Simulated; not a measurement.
**RaI2 (fluorite): response to moved atoms and strain**

How does RaI2 (fluorite) push back when it is distorted? Each run changes the relaxed cell in one way. The start comes from a prototype table, not from a measured structure.

Program: an electronic-structure code. Level of theory: DFT PBE, scalar-relativistic, plane waves, PAW. These are calculated values, not measurements.

1 further run of the same task is left out (it didn't finish).

**1. Starting point**

The structure is cubic, space group Fm-3m (No. 225). The conventional cell has a = 8.518 Å, b = 8.518 Å, c = 8.518 Å, α = 90.00°, β = 90.00°, γ = 90.00°. Ra (site symmetry m-3m) is surrounded by 8 I at 3.69 Å. I (site symmetry -43m) is surrounded by 4 Ra at 3.69 Å.

Coordinates:

```
CELL_PARAMETERS angstrom
0.00000 4.25908 4.25908
4.25908 0.00000 4.25908
4.25908 4.25908 0.00000
ATOMIC_POSITIONS crystal
Ra 0.00000 0.00000 0.00000
I 0.25000 0.25000 0.25000
I 0.75000 0.75000 0.75000
```

An earlier run at PBE left this cell at 51.506 Å³/atom and 0.00 GPa (8×8×8 mesh).

The changes: atom 2 (I) moved 0.2 Å along z; atom 2 (I) moved 0.02 Å along x; strain e5 = -0.02, atoms carried along; strain e3 = +0.02, atoms carried along; all atoms moved at random (σ = 0.1 Å), cell strained at random (1 %); all atoms moved at random (σ = 0.15 Å), cell strained at random (1 %).

**2. Atom 2 (I) moved 0.2 Å along z**

File input.yaml:

```yaml
crystal:
  lattice:
    - [0.0, 4.259076758, 4.259076758]
    - [4.259076758, 0.0, 4.259076758]
    - [4.259076758, 4.259076758, 0.0]
  atoms:
    - { symbol: Ra, position: [0.0, 0.0, 0.0] }
    - { symbol: I, position: [0.2734792669, 0.2734792669, 0.2265207331] }
    - { symbol: I, position: [0.75, 0.75, 0.75] }
basis:
  ecutwfc: 600
  ecutrho_ratio: 5
kpoints:
  mp_grid: { grid: [8, 8, 8] }
hamiltonian:
  xc: pbe
scf:
  occupations: { method: gaussian, width: 0.05 }
output:
  forces: true
  stress: true
  eigenvalues: true
```

What it wrote (excerpt; [...] marks lines left out):

```text
Warning: RAYON_NUM_THREADS=2 ignored (pool sized by the plan → 2); use --threads N
[...]
Pseudopotentials: kind: paw
Pseudopotential: Ra, paw, valence charge 20, recommended cutoff 540 eV (normal), Ra.paw
Pseudopotential: I, paw, valence charge 17, recommended cutoff 420 eV (normal), I.paw
Functional definition: PBE
[...]
Crystal: 3 atoms, lattice volume = 154.517 Å³
Basis set: ecut = 600 eV, 5065 PW (Γ), exchange–correlation on 108×108×108 points (8 copies of the dense FFT grid, shifted against one another)
Bands: 33, of which v1, the nominal top of the filled ones, is band 27 counted from 1 (26 counted from 0)
Symmetry: 4 space group operations
Space group: Imm2 (ITA 44), of the structure as read, at distance tolerance 5.4e-5 Å
k-points: 95 of 512 (time reversal used)
[...]
SCF iter   1: F=—  HF=-30394.298032 eV  |F-HF|=—  |Δ(HF+E_count)|=         —  Δρ=5.70e-2  dr2=1.32e1  ethr=3.10e-3  ⟨swp⟩=14.3  Hψ=21046  notcnv=0
[...]
SCF iter  10: F=-30389.353408 eV  HF=-30389.353408 eV  |F-HF|=9.75e-9  |Δ(HF+E_count)|=   2.48e-7  Δρ=2.82e-6  dr2=1.01e-8  ethr=1.85e-10  ⟨swp⟩=11.1  Hψ=17233  notcnv=0
[...]
SCF converged after 10 iterations
Free energy (F): -30389.353408 eV
[...]
E sigma→0 (E₀):  -30389.353408 eV
Fermi energy:    6.388795 eV
[...]
--- Forces (eV/Å), atoms counted from 1 ---
  atom   1  Ra    -0.00000000    -0.00000000     0.17076997
  atom   2  I     -0.00000000     0.00000000    -0.32218533
  atom   3  I      0.00000000     0.00000000     0.15137596
[...]
--- Stress (GPa, compression-positive) ---
        0.092802      -0.436339       0.000000
       -0.436339       0.092802       0.000000
        0.000000       0.000000       0.179741
  P = ⅓ Tr σ = 0.1218 GPa (1.218 kbar)
--- Band table (eV; the first three rows and the last of 95) ---
[...]
```

Wall time 73 s (2 threads of an Arm CPU, shared host); peak memory 1.1 GiB.

Result: volume 51.506 Å³/atom, pressure 0.12 GPa, gap on the mesh 3.59 eV.

Forces on the atoms, as numbers:

```tsv
atom	x (eV/Å)	y (eV/Å)	z (eV/Å)
Ra1	0.000	0.000	0.171
I2	0.000	0.000	-0.322
I3	0.000	0.000	0.151
```

**3. Atom 2 (I) moved 0.02 Å along x**

Changes to input.yaml since step 2:

```diff
@@ -7,3 +7,3 @@
     - { symbol: Ra, position: [0.0, 0.0, 0.0] }
-    - { symbol: I, position: [0.2734792669, 0.2734792669, 0.2265207331] }
+    - { symbol: I, position: [0.2476520733, 0.2523479267, 0.2523479267] }
     - { symbol: I, position: [0.75, 0.75, 0.75] }
```

What it wrote (excerpt; [...] marks lines left out):

```text
Warning: RAYON_NUM_THREADS=2 ignored (pool sized by the plan → 2); use --threads N
[...]
[... 4 set-up lines as earlier in the session ...]
[...]
Crystal: 3 atoms, lattice volume = 154.517 Å³
Basis set: ecut = 600 eV, 5065 PW (Γ), exchange–correlation on 108×108×108 points (8 copies of the dense FFT grid, shifted against one another)
Bands: 33, of which v1, the nominal top of the filled ones, is band 27 counted from 1 (26 counted from 0)
[... 2 set-up lines as earlier in the session ...]
k-points: 95 of 512 (time reversal used)
[...]
SCF iter   1: F=—  HF=-30394.323269 eV  |F-HF|=—  |Δ(HF+E_count)|=         —  Δρ=5.70e-2  dr2=1.32e1  ethr=3.10e-3  ⟨swp⟩=14.3  Hψ=20914  notcnv=0
[...]
SCF iter  10: F=-30389.385004 eV  HF=-30389.385004 eV  |F-HF|=4.23e-9  |Δ(HF+E_count)|=   2.27e-7  Δρ=1.47e-6  dr2=2.18e-9  ethr=1.85e-10  ⟨swp⟩=15.6  Hψ=18894  notcnv=0
[...]
SCF converged after 10 iterations
Free energy (F): -30389.385004 eV
[...]
E sigma→0 (E₀):  -30389.385004 eV
Fermi energy:    6.381116 eV
[...]
--- Forces (eV/Å), atoms counted from 1 ---
  atom   1  Ra     0.01705718    -0.00000000     0.00000000
  atom   2  I     -0.03163247     0.00000000    -0.00000000
  atom   3  I      0.01456326    -0.00000000     0.00000000
[...]
--- Stress (GPa, compression-positive) ---
        0.004269       0.000000      -0.000000
        0.000000       0.003404      -0.042626
       -0.000000      -0.042626       0.003404
  P = ⅓ Tr σ = 0.0037 GPa (0.037 kbar)
--- Band table (eV; the first three rows and the last of 95) ---
[...]
```

Wall time 79 s (2 threads of an Arm CPU, shared host); peak memory 1.1 GiB.

Result: volume 51.506 Å³/atom, pressure 0.00 GPa, gap on the mesh 3.62 eV.

Forces on the atoms, as numbers:

```tsv
atom	x (eV/Å)	y (eV/Å)	z (eV/Å)
Ra1	0.017	0.000	0.000
I2	-0.032	0.000	0.000
I3	0.015	0.000	0.000
```

**4. Strain e5 = -0.02, atoms carried along**

File input.yaml:

```yaml
crystal:
  lattice:
    - [-0.0425907676, 4.259076758, 4.259076758]
    - [4.2164859904, 0.0, 4.2164859904]
    - [4.259076758, 4.259076758, -0.0425907676]
  atoms:
    - { symbol: Ra, position: [0.0, 0.0, 0.0] }
    - { symbol: I, position: [0.25, 0.25, 0.25] }
    - { symbol: I, position: [0.75, 0.75, 0.75] }
basis:
  ecutwfc: 600
  ecutrho_ratio: 5
kpoints:
  mp_grid: { grid: [8, 8, 8] }
hamiltonian:
  xc: pbe
scf:
  occupations: { method: gaussian, width: 0.05 }
output:
  forces: true
  stress: true
  eigenvalues: true
```

What it wrote (excerpt; [...] marks lines left out):

```text
Warning: RAYON_NUM_THREADS=2 ignored (pool sized by the plan → 2); use --threads N
[...]
[... 4 set-up lines as earlier in the session ...]
[...]
Crystal: 3 atoms, lattice volume = 154.502 Å³
Basis set: ecut = 600 eV, 5083 PW (Γ), exchange–correlation on 108×108×108 points (8 copies of the dense FFT grid, shifted against one another)
Bands: 33, of which v1, the nominal top of the filled ones, is band 27 counted from 1 (26 counted from 0)
Symmetry: 8 space group operations
Space group: Immm (ITA 71), of the structure as read, at distance tolerance 5.4e-5 Å
k-points: 95 of 512
[...]
SCF iter   1: F=—  HF=-30394.323722 eV  |F-HF|=—  |Δ(HF+E_count)|=         —  Δρ=5.70e-2  dr2=1.32e1  ethr=3.10e-3  ⟨swp⟩=14.3  Hψ=21032  notcnv=0
[...]
SCF iter  10: F=-30389.383722 eV  HF=-30389.383722 eV  |F-HF|=4.43e-9  |Δ(HF+E_count)|=   2.29e-7  Δρ=1.49e-6  dr2=2.16e-9  ethr=1.85e-10  ⟨swp⟩=10.8  Hψ=17013  notcnv=0
[...]
SCF converged after 10 iterations
Free energy (F): -30389.383722 eV
[...]
E sigma→0 (E₀):  -30389.383722 eV
Fermi energy:    6.381674 eV
[...]
--- Forces (eV/Å), atoms counted from 1 ---
  atom   1  Ra     0.00000000     0.00000000    -0.00000000
  atom   2  I      0.00000000     0.04117559     0.00000000
  atom   3  I     -0.00000000    -0.04117559    -0.00000000
[...]
--- Stress (GPa, compression-positive) ---
        0.012674      -0.000000       0.165698
       -0.000000       0.015022      -0.000000
        0.165698      -0.000000       0.012674
  P = ⅓ Tr σ = 0.0135 GPa (0.135 kbar)
--- Band table (eV; the first three rows and the last of 95) ---
[...]
```

Wall time 56 s (2 threads of an Arm CPU, shared host); peak memory 1.1 GiB.

Result: volume 51.501 Å³/atom, pressure 0.01 GPa, gap on the mesh 3.62 eV.

Forces on the atoms, as numbers:

```tsv
atom	x (eV/Å)	y (eV/Å)	z (eV/Å)
I2	0.000	0.041	0.000
I3	0.000	-0.041	0.000
```

**5. Strain e3 = +0.02, atoms carried along**

Changes to input.yaml since step 4:

```diff
@@ -2,5 +2,5 @@
   lattice:
-    - [-0.0425907676, 4.259076758, 4.259076758]
-    - [4.2164859904, 0.0, 4.2164859904]
-    - [4.259076758, 4.259076758, -0.0425907676]
+    - [0.0, 4.259076758, 4.3442582932]
+    - [4.259076758, 0.0, 4.3442582932]
+    - [4.259076758, 4.259076758, 0.0]
   atoms:
```

What it wrote (excerpt; [...] marks lines left out):

```text
Warning: RAYON_NUM_THREADS=2 ignored (pool sized by the plan → 2); use --threads N
[...]
[... 4 set-up lines as earlier in the session ...]
[...]
Crystal: 3 atoms, lattice volume = 157.607 Å³
Basis set: ecut = 600 eV, 5209 PW (Γ), exchange–correlation on 120×120×108 points (8 copies of the dense FFT grid, shifted against one another)
Bands: 33, of which v1, the nominal top of the filled ones, is band 27 counted from 1 (26 counted from 0)
Symmetry: 16 space group operations
Space group: I4/mmm (ITA 139), of the structure as read, at distance tolerance 5.4e-5 Å
k-points: 59 of 512
[...]
SCF iter   1: F=—  HF=-30394.291704 eV  |F-HF|=—  |Δ(HF+E_count)|=         —  Δρ=5.63e-2  dr2=1.32e1  ethr=3.10e-3  ⟨swp⟩=14.2  Hψ=12869  notcnv=0
[...]
SCF iter  10: F=-30389.379352 eV  HF=-30389.379352 eV  |F-HF|=4.72e-9  |Δ(HF+E_count)|=   2.43e-7  Δρ=1.53e-6  dr2=2.30e-9  ethr=1.85e-10  ⟨swp⟩=15.2  Hψ=11792  notcnv=0
[...]
SCF converged after 10 iterations
Free energy (F): -30389.379352 eV
[...]
E sigma→0 (E₀):  -30389.379352 eV
Fermi energy:    6.169147 eV
[...]
--- Forces (eV/Å), atoms counted from 1 ---
  atom   1  Ra    -0.00000000     0.00000000     0.00000000
  atom   2  I     -0.00000000     0.00000000     0.00000000
  atom   3  I      0.00000000     0.00000000     0.00000000
[...]
--- Stress (GPa, compression-positive) ---
       -0.197109       0.000000       0.000000
        0.000000      -0.197109      -0.000000
        0.000000       0.000000      -0.610280
  P = ⅓ Tr σ = -0.3348 GPa (-3.348 kbar)
--- Band table (eV; the first three rows and the last of 59) ---
[...]
```

Wall time 37 s (2 threads of an Arm CPU, shared host); peak memory 0.97 GiB.

Read off: volume 52.536 Å³/atom, pressure -0.33 GPa, gap on the mesh 3.52 eV.

**6. All atoms moved at random (σ = 0.1 Å), cell strained at random (1 %)**

File input.yaml:

```yaml
crystal:
  lattice:
    - [-0.0083891546, 4.292146299, 4.2071194706]
    - [4.2099485087, 0.0026064525, 4.1961238634]
    - [4.2521961617, 4.3233983448, -0.0396412005]
  atoms:
    - { symbol: Ra, position: [0.0021666875, -0.0136464394, 0.0004102666] }
    - { symbol: I, position: [0.2338577493, 0.2513068006, 0.2648678531] }
    - { symbol: I, position: [0.7639755632, 0.7623396388, 0.7347218803] }
basis:
  ecutwfc: 600
  ecutrho_ratio: 5
kpoints:
  mp_grid: { grid: [8, 8, 8] }
hamiltonian:
  xc: pbe
scf:
  occupations: { method: gaussian, width: 0.05 }
output:
  forces: true
  stress: true
  eigenvalues: true
```

What it wrote (excerpt; [...] marks lines left out):

```text
Warning: RAYON_NUM_THREADS=2 ignored (pool sized by the plan → 2); use --threads N
[...]
[... 4 set-up lines as earlier in the session ...]
[...]
Crystal: 3 atoms, lattice volume = 153.981 Å³
Basis set: ecut = 600 eV, 5095 PW (Γ), exchange–correlation on 108×108×120 points (8 copies of the dense FFT grid, shifted against one another)
Bands: 33, of which v1, the nominal top of the filled ones, is band 27 counted from 1 (26 counted from 0)
Symmetry: 1 space group operations
Space group: P1 (ITA 1), of the structure as read, at distance tolerance 5.4e-5 Å
k-points: 260 of 512 (time reversal used)
[...]
SCF iter   1: F=—  HF=-30394.303664 eV  |F-HF|=—  |Δ(HF+E_count)|=         —  Δρ=5.71e-2  dr2=1.32e1  ethr=3.10e-3  ⟨swp⟩=13.9  Hψ=57505  notcnv=0
[...]
SCF iter  10: F=-30389.352072 eV  HF=-30389.352072 eV  |F-HF|=1.23e-8  |Δ(HF+E_count)|=   2.48e-7  Δρ=3.01e-6  dr2=1.20e-8  ethr=1.85e-10  ⟨swp⟩=11.1  Hψ=47312  notcnv=0
[...]
SCF converged after 10 iterations
Free energy (F): -30389.352072 eV
[...]
E sigma→0 (E₀):  -30389.352072 eV
Fermi energy:    6.448746 eV
[...]
--- Forces (eV/Å), atoms counted from 1 ---
  atom   1  Ra     0.14909051    -0.00663375     0.13798892
  atom   2  I     -0.15697611     0.03462747     0.12672498
  atom   3  I      0.00785998    -0.02799359    -0.26473665
[...]
--- Stress (GPa, compression-positive) ---
        0.240438       0.301569       0.150888
        0.301569      -0.112309      -0.113499
        0.150888      -0.113499       0.388853
  P = ⅓ Tr σ = 0.1723 GPa (1.723 kbar)
--- Band table (eV; the first three rows and the last of 260) ---
[...]
```

Wall time 3.3 min (2 threads of an Arm CPU, shared host); peak memory 1.9 GiB.

In short: volume 51.327 Å³/atom, pressure 0.17 GPa, gap on the mesh 3.55 eV.

Forces on the atoms, as numbers:

```tsv
atom	x (eV/Å)	y (eV/Å)	z (eV/Å)
Ra1	0.149	-0.007	0.138
I2	-0.157	0.035	0.127
I3	0.008	-0.028	-0.265
```

**7. All atoms moved at random (σ = 0.15 Å), cell strained at random (1 %)**

File input.yaml:

```yaml
crystal:
  lattice:
    - [-0.0854640116, 4.2048386649, 4.1613695644]
    - [4.2085847073, -0.082315672, 4.1582212249]
    - [4.2176135587, 4.2107191767, -0.0913445235]
  atoms:
    - { symbol: Ra, position: [-0.0210402059, 0.0151320052, 0.0388614136] }
    - { symbol: I, position: [0.2655682696, 0.238053717, 0.2047961032] }
    - { symbol: I, position: [0.7554719363, 0.7468142777, 0.7563424832] }
basis:
  ecutwfc: 600
  ecutrho_ratio: 5
kpoints:
  mp_grid: { grid: [8, 8, 8] }
hamiltonian:
  xc: pbe
scf:
  occupations: { method: gaussian, width: 0.05 }
output:
  forces: true
  stress: true
  eigenvalues: true
```

What it wrote (excerpt; [...] marks lines left out):

```text
Warning: RAYON_NUM_THREADS=2 ignored (pool sized by the plan → 2); use --threads N
[...]
[... 4 set-up lines as earlier in the session ...]
[...]
Crystal: 3 atoms, lattice volume = 152.045 Å³
Basis set: ecut = 600 eV, 5041 PW (Γ), exchange–correlation on 108×108×108 points (8 copies of the dense FFT grid, shifted against one another)
Bands: 33, of which v1, the nominal top of the filled ones, is band 27 counted from 1 (26 counted from 0)
[... 1 set-up line as earlier in the session ...]
Space group: P1 (ITA 1), of the structure as read, at distance tolerance 5.3e-5 Å
k-points: 260 of 512 (time reversal used)
[...]
SCF iter   1: F=—  HF=-30394.173847 eV  |F-HF|=—  |Δ(HF+E_count)|=         —  Δρ=5.78e-2  dr2=1.33e1  ethr=3.10e-3  ⟨swp⟩=13.3  Hψ=56496  notcnv=0
[...]
SCF iter  10: F=-30389.157262 eV  HF=-30389.157262 eV  |F-HF|=2.01e-8  |Δ(HF+E_count)|=   2.42e-7  Δρ=2.73e-6  dr2=1.65e-8  ethr=1.85e-10  ⟨swp⟩=11.0  Hψ=48538  notcnv=0
[...]
SCF converged after 10 iterations
Free energy (F): -30389.157262 eV
[...]
E sigma→0 (E₀):  -30389.157262 eV
Fermi energy:    6.594873 eV
[...]
--- Forces (eV/Å), atoms counted from 1 ---
  atom   1  Ra    -0.72778673    -0.38340496    -0.34581181
  atom   2  I      0.76280822     0.49955994     0.41941185
  atom   3  I     -0.03506499    -0.11617923    -0.07358830
[...]
--- Stress (GPa, compression-positive) ---
        1.021099       0.683337       0.801288
        0.683337       1.307233       1.144318
        0.801288       1.144318       1.573783
  P = ⅓ Tr σ = 1.3007 GPa (13.007 kbar)
--- Band table (eV; the first three rows and the last of 260) ---
[...]
```

Run time: 3.2 min. Hardware: 2 threads of an Arm CPU, shared host; peak memory 1.8 GiB.

This gives: volume 50.682 Å³/atom, pressure 1.30 GPa, gap on the mesh 3.57 eV.

Forces on the atoms, as numbers:

```tsv
atom	x (eV/Å)	y (eV/Å)	z (eV/Å)
Ra1	-0.728	-0.383	-0.346
I2	0.763	0.500	0.419
I3	-0.035	-0.116	-0.074
```

**8. Results**

| change | change of free energy (meV/atom) | largest force (eV/Å) | largest change of stress (GPa) |
| --- | --- | --- | --- |
| atom 2 (I) moved 0.2 Å along z | 10.64 | 0.322 | 0.44 |
| atom 2 (I) moved 0.02 Å along x | 0.11 | 0.032 | 0.04 |
| strain e5 = -0.02, atoms carried along | 0.53 | 0.041 | 0.17 |
| strain e3 = +0.02, atoms carried along | 1.99 | 0.000 | 0.61 |
| all atoms moved at random (σ = 0.1 Å), cell strained at random (1 %) | 11.08 | 0.266 | 0.39 |
| all atoms moved at random (σ = 0.15 Å), cell strained at random (1 %) | 76.02 | 1.004 | 1.57 |

Moving atom 2 by 0.20 Å meets a restoring force of 0.322 eV/Å along the move, a force constant of about 1.6 eV/Å². Moving atom 2 by 0.02 Å meets a restoring force of 0.032 eV/Å along the move, a force constant of about 1.6 eV/Å². The strain e5 = -0.02 changes that stress component by +0.17 GPa (compression positive), a ratio of 8 GPa; that is a secant over a finite strain with the atoms carried along, not the elastic constant. The strain e3 = +0.02 changes that stress component by -0.61 GPa (compression positive), a ratio of 31 GPa; that is a secant over a finite strain with the atoms carried along, not the elastic constant. No change lowers the energy by more than 0.5 meV/atom; other distortions weren't tried. Spin–orbit coupling is left out, though the cell holds Ra; in elements this heavy it can shift levels and gaps by tenths of an eV.

The gaps are Kohn-Sham values of a semilocal functional, not quasiparticle or optical gaps. Such gaps usually fall short of the measured ones; spin-orbit coupling, left out here, narrows gaps with I, so the two errors partly cancel.
